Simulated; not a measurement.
Computed with DFT PBE, scalar-relativistic, plane waves, PAW. Settings: cutoff 420 eV, Γ-centred meshes spaced at most about 0.3 Å⁻¹ (2π included), Gaussian smearing. No spin polarisation.

Temperature and zero-point effects are left out.

Compare these two cells of HfSiO₄, each relaxed at this level.

A.

Space group I4_1/amd:1 (No. 141). a = 6.646 Å, b = 6.646 Å, c = 6.014 Å, α = 90.00°, β = 90.00°, γ = 90.00°
```json
{"atom": "Hf", "site": "4a", "symmetry": "-4m2", "x": "0.0000", "y": "0.0000", "z": "0.0000"}
{"atom": "Si", "site": "4b", "symmetry": "-4m2", "x": "0.0000", "y": "0.0000", "z": "0.5000"}
{"atom": "O", "site": "16h", "symmetry": ".m.", "x": "0.5000", "y": "0.3158", "z": "0.8189"}
```

B.

Space group F-43m (No. 216). a = 8.256 Å, b = 8.256 Å, c = 8.256 Å, α = 90.00°, β = 90.00°, γ = 90.00°
```tsv
atom	site	symmetry	x	y	z
Hf	4a	-43m	0.0000	0.0000	0.0000
Si	4d	-43m	0.2500	0.2500	0.7500
O	16e	.3m	0.1358	0.3642	0.6358
```

**Question.** Which is lower in energy, and by how much?

**Answer.** A is lower, by 111 meV/atom. A has the zircon type, space group I4_1/amd (No. 141), 11.1 Å³/atom and a gap of 5.33 eV on its mesh; B has space group F-43m (No. 216), 23.4 Å³/atom and a gap of 4.76 eV. Counting O atoms around Hf and Si (those within 1.25 times the shortest such distance or 1.15 times the sum of covalent radii), A has Hf 8, Si 4 and B has Hf 4, Si 4. The denser one is the lower, and pressure would at first widen the difference. In A, Hf is surrounded by 4 O at 2.14 Å, 4 O at 2.28 Å and 2 Si at 3.01 Å; Si has 4 O at 1.64 Å and 2 Hf at 3.01 Å; around O lie 1 Si at 1.64 Å, 1 Hf at 2.14 Å and 1 Hf at 2.28 Å. In B, around Hf lie 4 O at 1.94 Å; Si has 4 O at 1.63 Å; around O lie 1 Si at 1.63 Å and 1 Hf at 1.94 Å. Origin: A, reached from a cell as deposited in COD, among other starts; B, invented. Shaken at random and relaxed again, A came back. Shaken at random and relaxed again, B came back. Checks on B: no imaginary mode on a 2×2×2 q mesh.

Spin–orbit coupling, which can matter for Hf, is left out. Kohn–Sham gaps at this level usually fall short of measured ones.
